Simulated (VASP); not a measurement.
A run of VASP 6.6.1 is set up as follows.

INCAR

```
PREC = Accurate ; ENCUT = 520
EDIFF = 1E-8 ; ISMEAR = 0
SIGMA = 0.02 ; LREAL = False
LASPH = True ; NELM = 60
ALGO = Normal ; ISIF = 2
LWAVE = False ; LCHARG = False
GGA = PE ; LEFG = True
```

Contents of KPOINTS:

```
regular mesh
0
Gamma
  7 7 7
```

POSCAR

```
TiTe
1.0
    0.0000000000      3.3105989600      3.3105989600
    3.3105989600      0.0000000000      3.3105989600
    3.3105989600      3.3105989600      0.0000000000
Ti Te
1 1
Direct
    0.0000000000      0.0000000000      0.0000000000
    0.2500000000      0.2500000000      0.2500000000
```

Potentials or basis: VASP PAW PBE potentials, release 64 (Ti_sv, Te).

The run is started by

```console
$ cat potpaw_PBE.64/Ti_sv/POTCAR potpaw_PBE.64/Te/POTCAR > POTCAR
$ mpirun -np 1 vasp_std > vasp.out
```

Q: What does it give for the band gap on the k mesh?

A: None (metal or under the smearing width).

Q: Estimate the pressure.

A: -6.3 GPa.

Electric field gradients, principal values (V/Å²):
```
atom    Vxx    Vyy     Vzz
1 Ti  0.001  0.001  -0.002
2 Te  0.000  0.000   0.000
```

The run has no spin-orbit coupling, so splittings on Te are missing.

The VASP run behind this (2 atoms in its input) took 45 s of wall time on one MPI rank of Intel Xeon Platinum 8375C (Ice Lake). The host was shared with other jobs, which can slow a run.
